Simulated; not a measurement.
Put KTe₂Ir in R-3m (No. 166): K on 3b; Te on 6c; Ir on 3a.

All numbers below come from DFT PBE, scalar-relativistic, plane waves, PAW. Cutoff 420 eV, Γ-centred mesh, Gaussian smearing, no spin polarisation.

Energies over the elements count from the elements' standard structures at the same level, with no fitted energy shifts.

Task: Give the relaxed lattice parameters and positions.

Result:

Space group R-3m:H (No. 166). a = 5.607 Å, b = 5.607 Å, c = 11.478 Å, α = 90.00°, β = 90.00°, γ = 120.00°
```tsv
atom	site	symmetry	x	y	z
K	3b	-3m	0.3333	0.6667	0.1667
Te	6c	3m	0.3333	0.6667	0.8942
Ir	3a	-3m	0.0000	0.0000	0.0000
```

K has 8 Te at 3.13–3.31 Å and 6 Ir at 3.76 Å; Te has 1 Ir at 2.61 Å and 4 K at 3.13–3.31 Å; Ir has 2 Te at 2.61 Å, 6 Te at 3.46 Å and 6 K at 3.76 Å. Another local minimum with the same sites may exist.

Task: Where does its energy lie, and is it a metal?

Result: The energy over the elements is +0.26 eV/atom. The gap on the 12×12×12 mesh of the 4-atom cell is 0 eV (a metal). The separate elements lie lower, so it is unstable against them.

The last run used Gaussian smearing of 0.10 eV. These runs have no spin–orbit coupling, which can matter for Ir and Te. The reference form of Te is held partly by dispersion forces, which this level lacks. Symmetry constrained the relaxation, so the result can be a saddle point. Another cell of KTe2Ir relaxed alike, in P4/nmm, lies 0.54 eV/atom lower, so this cell isn't the stable form at this level.

Wall-clock times, where recorded: PBE single point (2 runs, 4 atoms), 4 to 49 s each; PBE cell relaxation (4 runs, 4 to 8 atoms), 37 s to 10 min each. They ran on one thread of Arm Neoverse N1. Launch command: `dft run input.yaml --threads 1 --pin off --max-ram 2560MiB --backend cpu --events-out ev --progress --plain --runs-dir out`. This isn't a like-for-like benchmark. The hosts were shared, so the times are rough. The program was a development build.
